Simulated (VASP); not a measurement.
PrN:

```xyz
2
Lattice="3.0559 0.0000 0.0000 0.0000 3.0559 0.0000 0.0000 0.0000 3.0559" Properties=species:S:1:pos:R:3 pbc="T T T"
Pr    0.0000    0.0000    0.0000
N     1.5279    1.5279    1.5279
```

The cell comes from a database or a generator and needn't be the stable form of this composition.

Base run:

| Quantity | Value |
| --- | --- |
| Program | VASP 6.6.1 |
| Functional | PBE |
| Potentials or basis | VASP PAW PBE potentials, release 64 (Pr, N) |
| Cutoff | 520 eV |
| k mesh | 6 × 6 × 6 |
| Occupations | gaussian, width 0.05 eV |
| Spin | no spin polarisation |

Its results: band gap on the k mesh none (metal or under the smearing width); pressure -8.1 GPa.

The run is repeated on the same cell with these changes: spin from no spin polarisation to collinear spin, random start; further incar settings from ALGO = Normal; EDIFF = 1e-07; NBANDS = 16 to ALGO = Fast; EDIFF = 1e-06; NBANDS = 20. What comes out?

Band gap on the k mesh none (metal or under the smearing width); pressure -1.5 GPa; net moment 1.93 μB per cell; site moments Pr +1.89; N -0.18 μB.

Caveats: without U or exact exchange the f levels are misplaced, which can close gaps and shift moments and volumes; the magnetic or orbital state may not be the lowest (some runs); spin-orbit coupling is left out, which moves the levels of the heavy elements (some runs).

Time and hardware: of two timed runs behind this (PBE single point; inputs of 2 atoms), the shorter took 8.6 s of wall time and the longer 43 s, on one MPI rank of Intel Xeon 6975P-C (Granite Rapids). Launch command: `mpirun -np 1 vasp_std > vasp.out`. The hosts were shared, so the times are rough.
